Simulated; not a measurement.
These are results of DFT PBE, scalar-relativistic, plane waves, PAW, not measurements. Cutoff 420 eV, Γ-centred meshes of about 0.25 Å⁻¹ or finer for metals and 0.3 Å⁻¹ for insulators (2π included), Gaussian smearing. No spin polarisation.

All energies are static (0 K, no zero-point motion).

Two forms of B2P3 were relaxed alike.

1. Space group P-3m1 (No. 164), trigonal, a = 3.216 Å, c = 14.178 Å. Around B on its first site lie 4 P at 1.97–2.00 Å; B on its second site has 4 P at 1.96–1.98 Å; P on its first site has 1 B at 2.00 Å and 3 P at 2.25 Å; around P on its second site lie 4 B at 1.97–1.98 Å; P on its third site is surrounded by 3 B at 1.96 Å.

2. Space group R-3m (No. 166), trigonal, a = 3.229 Å, c = 43.404 Å. B on its first site is surrounded by 4 P at 1.97–1.98 Å; B on its second site has 4 P at 1.96–1.98 Å; around P on its first site lie 1 B at 1.98 Å and 3 P at 2.23 Å; P on its second site is surrounded by 4 B at 1.97–1.98 Å; P on its third site has 3 B at 1.96 Å.

Question: Which is lower in energy, and by how much?

Answer: Cell 1 is lower, by 25 meV/atom. Cell 1 has space group P-3m1 (No. 164), 12.7 Å³/atom and no gap on its mesh; cell 2 has space group R-3m (No. 166), 13.1 Å³/atom and no gap. Cell 1 and cell 2 both hold P–P nets. Both come from trial cells of a structure search, whose lowest cell (P3m1, 12.6 Å³/atom) lies 157 meV/atom below the lower of the two.

The k mesh leaves some 4 meV/atom of noise in the energy of each metallic cell. No dispersion correction is applied, so the spacing and binding between layers, chains or molecules are poorly described (P-3m1, R-3m), and this can change margins and order among such cells. Cells relaxed within their symmetry can be saddle points. Some types were kept out of the candidates beforehand, so the set may lack a known form.

Run times: 3 of the runs behind this (PBE cell relaxation; inputs of 10 atoms) needed 98 s to 4.3 min of wall time each, on one thread of Intel Xeon Platinum 8488C (Sapphire Rapids). Launch command: `dft run input.yaml --threads 1 --pin off --max-ram 2560MiB --backend cpu --events-out ev --progress --plain --runs-dir out`. The hosts were shared, and the program was a development build.
